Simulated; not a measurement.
All numbers below come from DFT PBE, scalar-relativistic, plane waves, PAW. All cells share a 420 eV cutoff and Γ-centred k meshes spaced about 0.3 Å⁻¹ or finer (0.25 for metals, 2π included). No spin polarisation.

A search for In3GaAs4 relaxed 28 candidates briefly (structure types from databases with the species swapped, cells proposed by chemical analogy and random cells on Wyckoff sites, of up to 8 atoms) and refined the best few, then tested the leader with random kicks.

Energies over the elements count from the elements' standard structures at the same level, with no fitted energy shifts.

Question: What did the search find?

Answer: Space group I-42m (No. 121), tetragonal, a = 6.077 Å, c = 12.138 Å. Around In on a site of symmetry -42m lie 4 As at 2.69 Å; around In on a site of symmetry -4 lie 4 As at 2.67 Å; around Ga lie 4 As at 2.51 Å; As is surrounded by 1 Ga at 2.51 Å and 3 In at 2.67–2.69 Å. It came from a cell proposed by chemical analogy (I-42m). The next of the refined candidates, in Pmm2 (No. 25), is level with it within the noise. Its energy over the elements is −0.26 eV/atom, and it has no gap on the mesh. Its phonons weren't computed. With its atoms moved at random it came back.

```
In Ga As
1.0
    -3.03856    3.03856    6.06899
     3.03856   -3.03856    6.06899
     3.03856    3.03856   -6.06899
In Ga As
3 1 4
Direct
  0.50000 0.50000 0.00000
  0.25000 0.75000 0.50000
  0.75000 0.25000 0.50000
  0.00000 0.00000 0.00000
  0.11742 0.11742 0.47496
  0.64247 0.64247 0.52504
  0.35753 0.88258 0.00000
  0.88258 0.35753 0.00000
```

It is the lowest that this search found, not a proven ground state; larger cells weren't tried, and a mixture of other phases may lie lower. The zero gap may come from the functional, which often closes small gaps. The reference form of As is held partly by dispersion forces, which this level lacks. The runs of the search kept here took about 230 CPU minutes on Arm Neoverse V1, a shared host. Some types were kept out of the candidates beforehand, so the set may lack a known form.

The structure is an ordered zinc-blende derivative of the famatinite type, with every As bonded to three In and one Ga. The two kinds of bond keep distinct lengths, 2.51 Å for Ga–As and 2.67–2.69 Å for In–As, instead of converging on an average. This follows from the smaller covalent radius of Ga: bond stretching costs more than bond bending, so As shifts off the ideal site towards Ga and the angles absorb most of the misfit.

Because In and Ga are isovalent, their arrangement changes the energy mainly through strain, which probably explains the near-degeneracy with the Pmm2 cell. The result therefore doesn't single out one ordering pattern, and the negative energy over the elements reflects III–V bond formation rather than a drive to order.

The missing gap conflicts with the known direct-gap semiconducting behaviour of InGaAs alloys. PBE probably places the cation-s-like conduction-band minimum too low against the As-p valence top, so the result is no evidence of metallicity.
